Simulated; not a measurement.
Below is a relaxed structure of Sn3Ge2Te5. The cell was found from a structure generator's guess, not taken from experiment.

Level of theory: DFT PBE, scalar-relativistic, plane waves, PAW. Cutoff 420 eV, Γ-centred mesh, Gaussian smearing, no spin polarisation.

```
Sn Ge Te
1.0
     2.20653    1.27394   18.09306
    -2.20653    1.27394   18.09306
     0.00000   -2.54788   18.09306
Sn Ge Te
3 2 5
Direct
  0.00000 0.00000 0.00000
  0.20180 0.20180 0.20180
  0.79820 0.79820 0.79820
  0.60088 0.60088 0.60088
  0.39912 0.39912 0.39912
  0.29807 0.29807 0.29807
  0.90366 0.90366 0.90366
  0.50000 0.50000 0.50000
  0.09634 0.09634 0.09634
  0.70193 0.70193 0.70193
```

Formation energies are uncorrected and refer to the elements' standard structures at the same level. The references include grey tin.

Problem. What space group does it have?

Solution. R-3m (No. 166), with Sn and Ge ordered on rock salt sites. Conventional cell: a = 4.413 Å, c = 54.279 Å. Sn on a site of symmetry -3m has 6 Te at 3.19 Å; around Sn on a site of symmetry 3m lie 6 Te at 3.18 Å; Ge has 6 Te at 3.04 Å; Te on a site of symmetry 3m has 3 Ge at 3.04 Å and 3 Sn at 3.19 Å; 2 more sites not described.

Problem. What is its formation energy per atom?

Solution. −0.195 eV/atom. Whether it is stable depends on the other phases of the system, which aren't compared here.

Problem. Is it a metal?

Solution. No, the gap on the 12×12×12 mesh is 0.17 eV.

The last run used a 12×12×12 mesh for its 10-atom cell and Gaussian smearing of 0.01 eV. Spin–orbit coupling, which can matter for Te, is left out. Kohn–Sham gaps at this level usually fall short of measured ones. The missing spin–orbit coupling can work the other way here. The reference form of Te is held partly by dispersion forces, which this level lacks. Small gaps are read on the mesh alone, and bands can cross between its points. Symmetry constrained the relaxation, so the result can be a saddle point.

Wall-clock times with 10 atoms in the input, where recorded: PBE single point, 23 s; PBE cell relaxation (2 runs), 1.8 to 13 min each. They ran on 4 threads of Intel Xeon at 2.5 GHz (Skylake/Cascade Lake). Launch command: `dft run input.yaml --threads 4 --pin off --max-ram 8192MiB --backend cpu --events-out ev --progress --plain --runs-dir out`. The times give a sense of scale, and aren't a controlled comparison. The hosts were shared, and the program was a development build.
